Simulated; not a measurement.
**Cd₂HgO₃: computed properties**

All numbers below come from DFT PBE, scalar-relativistic, plane waves, PAW.

Settings: cutoff 420 eV, Γ-centred mesh 12×12×4 on the computed 6-atom cell, Gaussian smearing of 0.10 eV; no spin polarisation.

The structure is relaxed at this level of theory with its symmetry kept, and needn't be the ground state of this composition.

```xyz
6
Lattice="3.0177 -1.7409 0.0210 3.0177 1.7409 0.0210 -2.1561 0.0000 8.9860" Properties=species:S:1:pos:R:3 pbc="T T T"
Cd    4.0125    0.0000    1.3670
Cd   -0.1332    0.0000    7.6611
Hg    1.9397    0.0000    4.5140
O     1.9923    0.0000    2.5195
O     0.0000    0.0000    0.0000
O     1.8871    0.0000    6.5086
```

| Property | Result |
| --- | --- |
| Space group | C2/m (No. 12) |
| Volume per atom | 106.4 bohr³ |
| Formation energy from the elements' standard states (uncorrected) | -0.798 eV/atom |
| Kohn–Sham band gap | zero, with almost no states at the Fermi level |
| Density of states at the Fermi level | 0.0 states/eV per cell |
| Orbital (Löwdin) character within 0.5 eV of the Fermi level | O 2p 85 %, Cd 4d 10 % |
| Bader charge by site (e) | Cd (2 in the cell) 1.22, Hg (1 in the cell) 0.75, O (2 in the cell) -1.02, O (1 in the cell) -1.15 |

Spin-orbit coupling is left out, which matters for the bands of heavy elements.

The cell was found from a structure generator's guess, not taken from experiment. Löwdin shares on free-atom orbitals overweight diffuse shells.

Wall times with 6 atoms in the input, where recorded: PBE single point, 1.8 min; PBE cell relaxation, 1.8 min. They ran on one thread of Intel Xeon 6975P-C (Granite Rapids). Launch command: `dft run input.yaml --threads 1 --pin off --max-ram 2560MiB --backend cpu --events-out ev --progress --plain --runs-dir out`. The times give a sense of scale, and aren't a controlled comparison. The hosts were shared with other jobs. The program was a development build.
